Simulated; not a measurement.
## Structure search for IrF

Theory: DFT PBE, scalar-relativistic, plane waves, PAW. All cells share a 420 eV cutoff and Γ-centred k meshes spaced at most about 0.3 Å⁻¹ (about 0.25 or finer for metals, 2π included). Spin is collinear in cells that carry moments; the others ran without spin or lost their moments.

The zero of energy is the elements' standard structures at the same level (F₂ as a molecule); no fitted shifts are applied.

Temperature and zero-point effects are left out. Larger cells and other orderings weren't all tried, so the list isn't exhaustive. Weakly bound directions are ill-defined at this level, which has no dispersion term (P4/nmm), and this can change margins and order among such cells. These runs have no spin–orbit coupling, which can matter for Ir. A magnetic state wasn't ruled out in cells without spin, among them P6_3/mmc, Fm-3m. The magnetic state reached may not be the lowest.

Invented guesses were relaxed alike, and ends that match in structure, energy and magnetic state were merged. ΔE counts from the first row. Coordination counts F atoms around Ir (those within 1.25 times the shortest such distance or 1.15 times the sum of covalent radii; a plus sign parts nearer from farther groups; the shortest distance is added where it is long for a bond). The ends were matched against large subsets of the Crystallography Open Database and the Materials Project, so a missing match doesn't prove that a structure is unreported.

```tsv
#	reached from	type and space group	atoms	Å³/atom	coordination	ΔE (meV/atom)	gap on mesh (eV)	moments	in databases
1	random cell	P6/mmm (No. 191)	2	12.8	Ir 2	0	0.00	none	no match
2	HfAu type (P4/nmm)	P4/nmm (No. 129)	4	14.7	Ir 4+1 from 2.5 Å	174	0.00	none	no match
3	BiPb type (P-6m2)	P-6m2 (No. 187)	2	12.6	Ir 6 from 2.6 Å	728	0.00	none	no match
4	HgPd type (P4/mmm)	P4/mmm (No. 123)	2	12.9	Ir 8 from 2.7 Å	974	0.00	none	no match
5	nickel arsenide type (P6_3/mmc)	nickel arsenide, P6_3/mmc (No. 194)	4	16.0	Ir 6 from 2.6 Å	1290	0.00	none	no match
6	NaCl type (Pm-3m)	caesium chloride, Pm-3m (No. 221)	2	13.0	Ir 8 from 2.6 Å	1323	0.00	parallel, 1.5 μB	no match
7	rock salt type (Fm-3m)	rock salt, Fm-3m (No. 225)	2	13.7	Ir 6 from 2.4 Å	1665	0.00	none	no match
8	AgO type (F-43m)	zinc blende, F-43m (No. 216)	2	17.1	Ir 4	1678	0.00	parallel, 1.5 μB	no match
```

The lowest: Space group P6/mmm (No. 191), hexagonal, a = 2.706 Å, c = 4.026 Å. Ir has 2 F at 2.01 Å; F has 2 Ir at 2.01 Å. Its energy over the elements is −0.42 eV/atom. Whether it is stable depends on the other phases of the system, which aren't compared here. An observed structure of this formula, if there is one, may be missing.

```cif
data_structure
_symmetry_space_group_name_H-M 'P 1'
_symmetry_Int_Tables_number 1
_cell_length_a 2.7061
_cell_length_b 2.7061
_cell_length_c 4.0257
_cell_angle_alpha 90.000
_cell_angle_beta 90.000
_cell_angle_gamma 120.000
_cell_volume 25.53
loop_
_atom_site_label
_atom_site_type_symbol
_atom_site_fract_x
_atom_site_fract_y
_atom_site_fract_z
_atom_site_occupancy
Ir1 Ir 0.00000 0.00000 0.50000 1
F1 F 0.00000 0.00000 0.00000 1
```

The second: Space group P4/nmm (No. 129), tetragonal, a = 2.866 Å, c = 7.164 Å. Around Ir lie 4 F at 2.47 Å, 4 Ir at 2.53 Å, 4 Ir at 2.87 Å and 1 F at 2.94 Å; F is surrounded by 4 Ir at 2.47 Å, 4 F at 2.87 Å and 1 Ir at 2.94 Å. Counting F atoms around Ir, the first has Ir 2 and the second has Ir 4+1 from 2.5 Å. Cells relaxed within their symmetry can be saddle points.

```
CELL_PARAMETERS angstrom
2.86570 0.00000 0.00000
0.00000 2.86570 0.00000
0.00000 0.00000 7.16434
ATOMIC_POSITIONS crystal
Ir 0.00000 0.50000 0.39391
Ir 0.50000 0.00000 0.60609
F 0.00000 0.50000 0.80408
F 0.50000 0.00000 0.19592
```

Some types were kept out of the candidates beforehand, so the set may lack a known form.
